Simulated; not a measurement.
# Structure relaxation of NaTe3

Theory: DFT PBE, scalar-relativistic, plane waves, PAW. Cutoff 420 eV, Γ-centred k mesh, Gaussian smearing, no spin polarisation in the final step.

The start puts NaTe3 on the TiAl3 (D0_22) structure type (I4/mmm, No. 139), with Na in place of Ti, Te in place of Al, at a guessed volume.

```
Na Te
1.0
    -2.37637    2.37637    5.30826
     2.37637   -2.37637    5.30826
     2.37637    2.37637   -5.30826
Na Te
1 3
Direct
  0.00000 0.00000 0.00000
  0.50000 0.50000 0.00000
  0.25000 0.75000 0.50000
  0.75000 0.25000 0.50000
```

Steps on the 14×14×14 mesh (4 atoms). 5 of 6 steps are shown, and the free energy counts from the last. Trial steps that were taken back and renewals of the plane-wave basis can be among the rows.

| step | ΔF (meV/atom) | V (Å³/atom) | P (GPa) |
| --- | --- | --- | --- |
| 1 | 29.8 | 29.98 | -1.35 |
| 2 | 7.2 | 28.82 | 0.16 |
| 3 | 0.9 | 28.79 | 0.67 |
| 4 | -0.1 | 29.29 | -0.05 |
| 6 | 0.0 | 29.26 | 0.00 |

A final relaxation ran on a 14×14×14 mesh. The relaxed crystal, I4/mmm (No. 139):

Space group I4/mmm (No. 139). a = 4.536 Å, b = 4.536 Å, c = 11.376 Å, α = 90.00°, β = 90.00°, γ = 90.00°
```csv
atom,site,symmetry,x,y,z
Na,2a,4/mmm,0.0000,0.0000,0.0000
Te,2b,4/mmm,0.5000,0.5000,0.0000
Te,4d,-4m2,0.5000,0.0000,0.2500
```

```json
{
  "Volume per atom": "29.26 Å³",
  "Density": "5.76 g/cm³",
  "Energy over the elements": "-0.12 eV/atom",
  "Gap on the 14×14×14 mesh": "0 eV (a metal)"
}
```

The zero of energy is the elements' standard structures at the same level; no fitted shifts are applied.

The final run used a 14×14×14 mesh on its 4-atom cell and 0.10 eV smearing. For metals, differences of a few meV/atom aren't resolved. Spin–orbit coupling is left out.

Symmetry constrained the relaxation, so the result can be a saddle point.

Cost: 2 runs of about 2.5 core-minutes in all, on Intel Xeon 6975P-C (Granite Rapids) (shared hosts).